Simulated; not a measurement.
AgBiS₂, ordered on the rocksalt lattice (R-3m) with 4 atoms a cell, relaxed with r2SCAN, was run in a plane-wave code under altered settings. All numbers are computed, without spin polarisation but where a row says otherwise.

```xyz
4
Lattice="2.0144 1.1630 6.3356 -2.0144 1.1630 6.3356 0.0000 -2.3260 6.3356" Properties=species:S:1:pos:R:3 pbc="T T T"
Ag    2.0144    1.1630    6.3356
Bi    0.0000    0.0000    9.5034
S     0.0000    0.0000    4.7979
S     0.0000    0.0000   14.2090
```

The base run's other keys:
```yaml
kpoints:
  mp_grid: { grid: [6, 6, 6] }
hamiltonian:
  xc: r2scan
scf:
  occupations: { method: fixed }
  n_extra_bands: 5
```

It takes 6 iterations with 2303 plane waves at 500 eV and 32 k points, and leaves a mean stress of 0.00 GPa. The gap over this mesh is 0.904 eV. It ran on 4 threads of Arm Neoverse V1, on a shared host.

Outcomes, with energy and stress as changes against the base:
```
                                               setting            outcome  ΔF (meV/atom)  Δ mean stress (GPa)  gap on the mesh (eV)  iterations  wall time
                           scf.eigensolver.kind: dense            refused              –                    –                     –           –     0.28 s
                         scf.occupations: gaussian 1.5          converged            -85                +0.46                     –           8        4 s
                                  scf.mixing.beta: 1.0          converged            0.0                 0.00                 0.904           6      3.7 s
                                   basis.ecutwfc: -100            refused              –                    –                     –           –     0.14 s
               hamiltonian.pseudopotentials: ultrasoft            refused              –                    –                     –           –     0.01 s
                       kpoints.mp_grid.grid: [4, 4, 4]          converged          +12.1                +0.05                 0.793           6      2.1 s
hamiltonian.pseudopotentials: nc (cutoff then 1230 eV)          converged              –                 0.00                 0.908           8       15 s
                kpoints.mp_grid.shift: [0.5, 0.5, 0.5]          converged            0.0                 0.00                 0.939           6      3.2 s
                                    basis.ecutwfc: 200  converged, warned          +4986                +1.48                 1.149           8      1.3 s
                      scf.occupations: fermi_dirac 0.5          converged            -59                +0.33                 0.963           8      3.7 s
                      scf.occupations: fermi_dirac 0.2          converged           -1.7                -0.01                 0.909           6      3.5 s
                       kpoints.mp_grid.grid: [2, 4, 6]  converged, warned           +5.4                +0.05                 0.889           6      3.5 s
                                  hamiltonian.xc: pw91            refused              –                    –                     –           –     0.01 s
           hamiltonian.xc: pbesol (cutoff then 420 eV)          converged              –                -2.68                 0.516           7      1.4 s
```
A dash marks a value that wasn't obtained or can't be compared. Stress is positive in compression. Its mean hides that meshes of lower symmetry stress the axes unequally. The base took 3.6 s.

- scf.eigensolver.kind: dense. It is rejected at once. Error: memory limit exceeded: the `scf loop` phase needs 4.72 GiB against the run's memory maximum of 3.60 GiB; largest carriers: dense eigenproblem matrices 2.44 GiB, dense eigenproblem work in flight 1.60 GiB, unmodelled-tail allowance 0.36 GiB, projector tables 0.10 GiB, ion tables 0.09 GiB […]
- scf.occupations: gaussian 1.5. The free energy moves by -85 meV an atom, the mean stress by +0.46 GPa and the gap on the mesh by +0.083 eV (to 0.987). The term −TS is -284 meV an atom. A width of 1.5 eV moves electrons across a gap of 0.90 eV: this is no longer the ground state.
- basis.ecutwfc: -100. The input is refused before any iteration. Error: invalid value for `basis.ecutwfc`: must be finite and > 0; got -100 eV
- hamiltonian.pseudopotentials: ultrasoft. The program doesn't start. Error: YAML parse error: line 15 column 29: unknown variant `uspp`, expected one of nc, nc_fr, paw, paw_fr, all_electron
- basis.ecutwfc: 200. 567 plane waves in place of 2303. The free energy moves by +4986 meV an atom, the mean stress by +1.48 GPa and the gap on the mesh by +0.244 eV (to 1.149). The basis is too small: these are errors of the cutoff. Warned: cutoff below recommended.
- scf.occupations: fermi_dirac 0.5. The free energy moves by -59 meV an atom, the mean stress by +0.33 GPa and the gap on the mesh by +0.059 eV (to 0.963). The term −TS is -198 meV an atom. A width of 0.5 eV moves electrons across a gap of 0.90 eV: this is no longer the ground state.
- kpoints.mp_grid.grid: [2, 4, 6]. The free energy moves by +5.4 meV an atom, the mean stress by +0.05 GPa and the gap on the mesh by -0.015 eV (to 0.889). The mesh breaks the crystal's symmetry, so the stress, and any force that symmetry no longer fixes, lose it too. The mesh is too coarse. Warned: symmetry narrowed by mesh.
- hamiltonian.xc: pw91. The program doesn't start. Error: YAML parse error: line 14 column 7: hamiltonian.xc: unknown variant `pw91`, expected one of […]
- hamiltonian.xc: pbesol. The cutoff follows the functional, from 500 to 420 eV. The mean stress moves by -2.68 GPa and the gap on the mesh by -0.388 eV (to 0.516). It's another functional on the same cell, so totals aren't comparable.

Within 1 meV an atom, 0.1 GPa and 0.005 eV of the base stay: scf.mixing.beta: 1.0.

Spin-orbit coupling is left out; in compounds of Pb, Bi, Tl or Hg it can lower a gap by up to about 1 eV, split its edges or invert the bands.
